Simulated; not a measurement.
## 5 guesses for Be2CdO3 and where they end

Level of theory: DFT PBE, scalar-relativistic, plane waves, PAW. All cells share a 420 eV cutoff and Γ-centred k meshes spaced at most about 0.3 Å⁻¹ (about 0.25 or finer for metals, 2π included). No spin polarisation in the final relaxations.

Each guess was relaxed in cell and atoms at zero pressure, within the symmetry of its start. These are static total energies at zero pressure. Coordination counts O atoms around Be and Cd (those within 1.25 times the shortest such distance or 1.15 times the sum of covalent radii; a plus sign parts nearer from farther groups; the shortest distance is added where it is long for a bond).

| guess | made from | start group | V start (Å³/atom) | end group | V end (Å³/atom) | coordination at the end | gap on mesh (eV) | E over the lowest end (meV/atom) |
| --- | --- | --- | --- | --- | --- | --- | --- | --- |
| 1 | Li3MnAs2 type | P-4m2 | 12.5 | P4/mmm | 13.8 | Be 4, Cd 4 | 0 | 89 |
| 2 | ErB2Ir3 type | C2/m | 10.4 | Cmmm | 9.6 | Be 2+2, Cd 4 | 0 | 0 |
| 3 | Pr3MgAl2 type | P4/mmm | 13.2 | P4/mmm | 8.8 | Be 8 from 2.1 Å, Cd 8 | 0 | 1100 |
| 4 | Zr2V3Fe type | R-3m | 12.2 | ? | ? | ? | ? | ? |
| 5 | CsAu3S2 type | P-3m1 | 11.5 | P6/mmm | 12.1 | Be 3, Cd 12 from 3.0 Å | 0 | 134 |

Guess 4 as it starts:

```yaml
crystal:
  lattice:
    - [2.39970, 1.38547, 3.67930]
    - [-2.39970, 1.38547, 3.67930]
    - [0.00000, -2.77093, 3.67930]
  atoms:
    - { symbol: Be, position: [0.62587, 0.62587, 0.62587] }
    - { symbol: Be, position: [0.37413, 0.37413, 0.37413] }
    - { symbol: Cd, position: [0.00000, 0.00000, 0.00000] }
    - { symbol: O, position: [0.00000, 0.50000, 0.00000] }
    - { symbol: O, position: [0.50000, 0.00000, 0.00000] }
    - { symbol: O, position: [0.00000, 0.00000, 0.50000] }
```

Question: Predict the end of this guess and its energy over the lowest end.

Answer: It ends in space group R-3m (No. 166), with a = 5.237 Å, c = 11.459 Å, 15.1 Å³/atom and no gap. It lies 167 meV/atom over the lowest end, above guess 5 and below guess 3. Counting O atoms around Be and Cd, this end has Be 3, Cd 6 and the lowest (guess 2) has Be 2+2, Cd 4.

```cif
data_structure
_symmetry_space_group_name_H-M 'P 1'
_symmetry_Int_Tables_number 1
_cell_length_a 4.8715
_cell_length_b 4.8715
_cell_length_c 4.8715
_cell_angle_alpha 65.027
_cell_angle_beta 65.027
_cell_angle_gamma 65.027
_cell_volume 90.72
loop_
_atom_site_label
_atom_site_type_symbol
_atom_site_fract_x
_atom_site_fract_y
_atom_site_fract_z
_atom_site_occupancy
Be1 Be 0.80260 0.80260 0.80260 1
Be2 Be 0.19740 0.19740 0.19740 1
Cd1 Cd 0.00000 0.00000 0.00000 1
O1 O 0.00000 0.50000 0.00000 1
O2 O 0.50000 0.00000 0.00000 1
O3 O 0.00000 0.00000 0.50000 1
```

The zero of energy is the elements' standard structures at the same level (O₂ as a molecule); no fitted shifts are applied.

Question: Is the lowest end bound against the elements?

Answer: Yes: its formation energy is −1.73 eV/atom. Whether it is stable depends on the other phases of the system, which aren't compared here.

No dispersion correction is applied, so the spacing and binding between layers, chains or molecules are poorly described (P4/mmm at 13.8 Å³/atom, P6/mmm), and this can change margins and order among such cells. The zero gap of Cmmm, P4/mmm at 13.8 Å³/atom, P6/mmm, R-3m may come from the functional, which often closes small gaps, or the cell may be a true semimetal. A magnetic state wasn't ruled out in cells without spin, among them P4/mmm at 13.8 Å³/atom, P6/mmm, R-3m. Cells relaxed within their symmetry can be saddle points. A lower structure may well exist outside this small set. Some candidate types were left out of the draw beforehand, so a known form may be missing.

Time and hardware: 5 of the runs behind this (PBE cell relaxation; inputs of 6 atoms) took 84 s to 4.3 min of wall time each (median 2.1 min), on one thread of Intel Xeon Platinum 8259CL (Skylake/Cascade Lake). Launch command: `dft run input.yaml --threads 1 --pin off --max-ram 2560MiB --backend cpu --events-out ev --progress --plain --runs-dir out`. The hosts were shared, and the program was a development build.
